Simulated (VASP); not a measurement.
Here is a VASP 6.6.1 calculation.

The input INCAR:

```
ALGO = Fast ; EDIFF = 1E-4
EDIFFG = -0.08 ; ENCUT = 520
GGA = PE ; IBRION = 2
ISIF = 3 ; ISMEAR = 0
LASPH = True ; LCHARG = False
LREAL = False ; LWAVE = False
NELM = 60 ; NSW = 24
PREC = Normal ; SIGMA = 0.15
```

KPOINTS

```
k-points
0
Gamma
  3 3 2
```

POSCAR

```
Ti2Se3
1.0
    4.2342565600      0.0000000000      0.0000000000
    0.0000000000      4.2342565600      0.0000000000
    0.0000000000      0.0000000000      7.1443109000
Ti Se
2 3
Direct
    0.5000000000      0.5000000000      0.5000000000
    0.0000000000      0.0000000000      0.5000000000
    0.5000000000      0.5000000000      0.1875497200
    0.5000000000      0.5000000000      0.8124502800
    0.0000000000      0.0000000000      0.0000000000
```

Potentials or basis: VASP PAW PBE potentials, release 64 (Ti_sv, Se).

Launch:

```sh
$ cat potpaw_PBE.64/Ti_sv/POTCAR potpaw_PBE.64/Se/POTCAR > POTCAR
$ mpirun -np 1 vasp_std > vasp.out
```

(1) Predict the space group after relaxing (to 0.05 Å).

(2) Estimate the relaxed volume.

(3) Predict the band gap on the k mesh.

(4) Predict the relaxed cell.

## Answers

(1) P4/mmm (No. 123).

(2) 22.15 Å³/atom.

(3) none (metal or under the smearing width).

(4) a = 3.729 Å, b = 3.729 Å, c = 7.967 Å, α = 90.00°, β = 90.00°, γ = 90.00°.

Caveat: the k mesh is coarse (spacing up to 0.49 Å⁻¹), so the values aren't converged.

Time and hardware: the PBE cell relaxation behind this (5 atoms in its input) took 1.9 min of wall time on one MPI rank of Intel Xeon Platinum 8488C (Sapphire Rapids). The host was shared with other jobs.
